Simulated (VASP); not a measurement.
Crystal: NiS2.

```xyz
3
Lattice="0.0000 2.8397 2.8397 2.8397 0.0000 2.8397 2.8397 2.8397 0.0000" Properties=species:S:1:pos:R:3 pbc="T T T"
Ni    0.0000    0.0000    0.0000
S     1.4198    1.4198    1.4198
S     4.2595    4.2595    4.2595
```

The cell was built by a generator and needn't be a form met in nature.

Base run:

```yaml
Program: VASP 6.6.1
Functional: PBE
Potentials_or_basis: VASP PAW PBE potentials, release 64 (Ni, S)
Cutoff: 520 eV
k_mesh: 6 × 6 × 6
Occupations: fermi-dirac, width 0.02 eV
Spin: no spin polarisation
```

Its results: band gap on the k mesh none (metal or under the smearing width); pressure 1.1 GPa.

Problem. The run is repeated on the same cell with these changes: functional from PBE to r2SCAN; k mesh from 6 × 6 × 6 to 8 × 8 × 8. What comes out?

Solution. Band gap on the k mesh none (metal or under the smearing width); pressure -0.1 GPa.

Several settings changed at once, so the effect can't be laid on one alone.

Caveats: the run has no spin polarisation; the PAW data sets were made with another functional, which shifts forces and pressure a little (some runs).

Not every run made on this cell is shown here.

Wall times with 3 atoms in the input: PBE single point, 19 s; r2SCAN single point, 92 s. They ran on one MPI rank of Intel Xeon Platinum 8259CL (Skylake/Cascade Lake). Launch command: `mpirun -np 1 vasp_std > vasp.out`. The times give a sense of scale, and aren't a controlled comparison. The hosts were shared, so the times are rough.
